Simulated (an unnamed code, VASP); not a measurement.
## One calculation of Cr, two programs

Contents of INCAR:

```
PREC = Accurate
ENCUT = 600
EDIFF = 1E-7
ISMEAR = -1
SIGMA = 0.1
LREAL = False
LASPH = True
NELM = 60
ALGO = Normal
ISIF = 3
LWAVE = False
LCHARG = False
GGA = B5
ALDAX = 1.0
AGGAX = 1.0
AGGAC = 1.0
ALDAC = 0.0
IBRION = 2
NSW = 80
EDIFFG = -0.01
```

KPOINTS

```
regular mesh
0
Gamma
  11 11 11
```

POSCAR

```
Cr
1.0
    0.0000000000      2.5297724266      2.5297724266
    2.5297724266      0.0000000000      2.5297724266
    2.5297724266      2.5297724266      0.0000000000
Cr
2
Direct
    0.1250000000      0.1250000000      0.1250000000
    0.8750000000      0.8750000000      0.8750000000
```

Input for the unnamed code:

```yaml
crystal:
  lattice:
    - [0.0, 2.5297724266, 2.5297724266]
    - [2.5297724266, 0.0, 2.5297724266]
    - [2.5297724266, 2.5297724266, 0.0]
  atoms:
    - { symbol: Cr, position: [0.125, 0.125, 0.125] }
    - { symbol: Cr, position: [0.875, 0.875, 0.875] }
hamiltonian:
  xc: blyp
  pseudopotentials:
    kind: paw
    paw:
      Cr: "pseudopotentials/Cr.paw"
basis:
  ecutwfc: 420
  fft_grid_basis: typed
kpoints:
  mp_grid: { grid: [11, 11, 11], shift: [0, 0, 0] }
magnetization:
  spin_polarized: false
scf:
  occupations: { method: fermi_dirac, width: 0.1 }
relax:
  max_steps: 60
  f_tol: 0.01
  cell: {}
```

The cell was built by a generator and needn't be a form met in nature.

Alike in both runs: task relaxation of cell and atoms; functional BLYP; k mesh 11 × 11 × 11; occupations fermi-dirac, width 0.1 eV; no spin polarisation.

```csv
,VASP,unnamed code
version,VASP 6.6.1,unnamed code
potentials or method,"VASP PAW PBE potentials, release 64 (Cr_pv)","plane waves (420 eV) with PAW, scalar-relativistic"
plane-wave cutoff (eV),600,420
valence electrons in the cell,24,28
```

|  | VASP | unnamed code | unnamed code less VASP |
| --- | --- | --- | --- |
| relaxed volume (Å³/atom) | 17.38 | 17.34 | -0.033 |
| relaxed cell length with the largest relative difference (Å) | 3.663 | 3.661 | -0.0023 |
| energy change over the relaxation (meV/atom) | -26 | -25 | +1.6 |

The two sets of potentials don't hold the same shells in valence.

Caveats: the PAW data sets were made with another functional, which shifts forces and pressure a little (VASP); the run has no spin polarisation. Spin polarisation is off, so any magnetic state and its effect on volume and gap are missing.

Run times:

- unnamed code: 3.4 s of wall time on 2 threads of an Intel Xeon 6975P-C (Granite Rapids), started by `dft run input.yaml --threads 2 --pin off --max-ram 5120MiB --backend cpu --events-out ev --progress --plain --runs-dir out`.

Each time is that of a single run on a shared host, so it is rough. The unnamed code's time covers its whole relaxation, of 7 steps. The unnamed code was a development build. These times show the scale of the cost.
